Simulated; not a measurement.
# TaW: from a trial structure to a relaxed crystal

Computed with DFT PBE, scalar-relativistic, plane waves, PAW. Cutoff 420 eV, Γ-centred k mesh, Gaussian smearing, no spin polarisation in the final step.

TaW was placed on the rock salt structure type (Fm-3m, No. 225), with Ta in place of Na, W in place of Cl, at a guessed volume.

```
Ta W
1.0
     0.00000    2.57049    2.57049
     2.57049    0.00000    2.57049
     2.57049    2.57049    0.00000
Ta W
1 1
Direct
  0.00000 0.00000 0.00000
  0.50000 0.50000 0.50000
```

Cell and atoms relax at zero pressure; the relaxation can't lower the symmetry of the start. After a coarse first stage the cell is made exact in the group found at 0.06 Å.

Formation energies are uncorrected and refer to the elements' standard structures at the same level.

**Question.** Describe the relaxed structure.

**Answer.** It keeps Fm-3m (No. 225). The result has the rock salt structure. Conventional cell: a = 5.375 Å. Ta is coordinated by 6 W at 2.69 Å; W has 6 Ta at 2.69 Å.

```xyz
2
Lattice="0.0000 2.6877 2.6877 2.6877 0.0000 2.6877 2.6877 2.6877 0.0000" Properties=species:S:1:pos:R:3 pbc="T T T"
Ta    0.0000    0.0000    0.0000
W     2.6877    2.6877    2.6877
```

**Question.** What are its volume, energy, density and gap?

**Answer.** The volume per atom is 19.42 Å³ and the density is 15.60 g/cm³. The energy over the elements is 1.18 eV/atom and the gap on the 18×18×18 mesh is 0 eV (a metal).

The final run used a 18×18×18 mesh on its 2-atom cell and 0.10 eV smearing. The k mesh leaves about 4 meV/atom of noise in metals. Spin–orbit coupling is left out. Symmetry constrained the relaxation, so the result can be a saddle point.

Cost: 3 runs of about 0.86 core-minutes in all, on Intel Xeon Platinum 8259CL (Skylake/Cascade Lake) (shared hosts).